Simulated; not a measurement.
SiTe2 as a single layer and stacked, in the program: the sheet was relaxed with r2SCAN, the bulk with r2SCAN+rVV10. No spin polarisation and no zero-point or thermal terms; whether a cell exists isn't addressed.

2H monolayer:
```xyz
3
Lattice="3.6308 0.0000 0.0000 -1.8154 3.1443 0.0000 0.0000 0.0000 31.4297" Properties=species:S:1:pos:R:3 pbc="T T F"
Si    0.0000    2.0962    9.0000
Te    1.8154    1.0481   10.8332
Te    1.8154    1.0481    7.1668
```
Two periodic directions, a and b.

3R-MoS2 type:
Space group R3m:H (No. 160). a = 3.857 Å, b = 3.857 Å, c = 18.124 Å, α = 90.00°, β = 90.00°, γ = 120.00°
```csv
atom,site,symmetry,x,y,z
Si,3a,3m,0.0000,0.0000,0.0012
Te,3a,3m,0.3333,0.6667,0.2358
Te,3a,3m,0.6667,0.3333,0.0963
```

Bulk gaps (eV; d direct, i indirect): 3R-MoS2 type: r2SCAN none (overlap 2.08).

**Question.** What happens to the gap in the single layer?

**Answer.** r2SCAN none (overlap 2.11) eV. With r2SCAN that is -0.03 eV against 3R-MoS2 type.

**Question.** How does the in-plane lattice length compare?

**Answer.** 3.631 Å in the sheet, 3.857 Å in 3R-MoS2 type (the functionals differ).

No spin-orbit coupling is included; it can move band edges with weight on the heavy atoms by tenths of an eV.

Overlapping bands make a metal at that level, for which these meshes are coarse; small forces, stresses and energy differences are uncertain.

Time and hardware: 8 timed runs behind this (inputs of 3 atoms) took 9 s to 2 min of wall time each (median 15 s), on 2 threads of AMD EPYC 7R13 (Zen 3) or Arm Neoverse V1, plus one NVIDIA H100 GPU for 2 of the runs. For example: r2SCAN relaxation, 14 s on one NVIDIA H100 GPU, with 2 threads; r2SCAN+rVV10 relaxation, 2 min on 2 threads. Each time covers all that its run computed. The hosts were shared, and the program was a development build.
